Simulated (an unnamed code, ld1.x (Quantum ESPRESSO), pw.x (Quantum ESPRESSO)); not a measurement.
# boron: does the TM potential hold in the solid?

ld1.x (Quantum ESPRESSO) 7.5 input, shortened:

```
&input
   title='B', zed=5., rel=1, dft='PBE', iswitch=3,
   config='[He] 2s2 2p1 3d-2'
 /
 &inputp
   pseudotype=2, tm=.true., lloc=-1, rcloc=1.40,
   nlcc=.false.
 /
3
2S  1  0   2.00   0.00  1.15  1.15  0.0
2P  2  1   1.00   0.00  3.50  3.50  0.0
3D  3  2  -2.00   0.45  3.30  3.30  0.0
 &test
   configts(1)='2s2 2p1'
 /
```

Atomic tests: cutoffs needed: 21 Ry and 55 Ry (the cutoffs (Ry, on a coarse ladder) from which the occupation-weighted sum of valence levels, in a spherical-Bessel basis at the reference potential, stays within 10 and 1 mRy of its value at 400 Ry); ghost test: no extra level below or beside the all-electron valence levels (s, p, d, f tested) (spherical-Bessel basis up to 400 Ry, 20 bohr box); configuration tests: 1 of 7 tests not solved or not reliable.

Crystal test: fcc B in pw.x 7.5, no spin, 18³ k-points, Fermi–Dirac smearing 0.01 Ry, cutoffs 70/280 Ry. The reference is all-electron LAPW (unnamed code) with the same functional, mesh and smearing; V0 and B0 come from Birch–Murnaghan fits to the pressures at five volumes. Errors are pseudo minus all-electron; Δ is the rms difference of the E(V) curves that follow from these fits, minima aligned, over ±6 % about the mean V0. Mesh and smearing are coarse, so the numbers serve the comparison and aren't converged zero-temperature values; the lattice is a test structure that the element need not adopt.

| V (Å³/atom) | P all-electron (GPa) | P pseudo (GPa) |
| --- | --- | --- |
| 5.603 | 14.83 | -75.55 |
| 5.751 | 6.76 | -72.98 |
| 5.898 | -0.40 | -70.78 |
| 6.045 | -6.74 | -68.87 |
| 6.193 | -12.37 | -67.24 |

All-electron: a0 = 2.867 Å (V0 = 5.89 Å³/atom), B0 = 270.8 GPa.

Pseudopotential: mean pressure error (GPa): -71.50. The pressure does not cross zero within the volumes sampled, so no fit is given. The largest radius (3.50 bohr) exceeds half the bond length (1.92 bohr), so the spheres overlap, which is one possible source of error among others. This is a poor potential for the solid. The pseudo pressure rises with volume over the whole range, a mechanical instability. Atomic configuration tests: 1 of 7 tests not solved or not reliable.

**Question.** At the middle volume, how do free energy and pressure move when the wave cutoff is lowered (ecutrho kept at four times it)?

**Answer.**

```csv
cutoff (Ry),shift of F (meV/atom),shift of P (GPa)
32,+20.1,+0.08
42,+16.9,-0.36
56,+5.3,-0.50
```

The run at the middle volume (195 k-points, 5 iterations) took about 5.7 s on one core of a shared host (Neoverse-V2, 96 threads, 742 GiB, load 40).
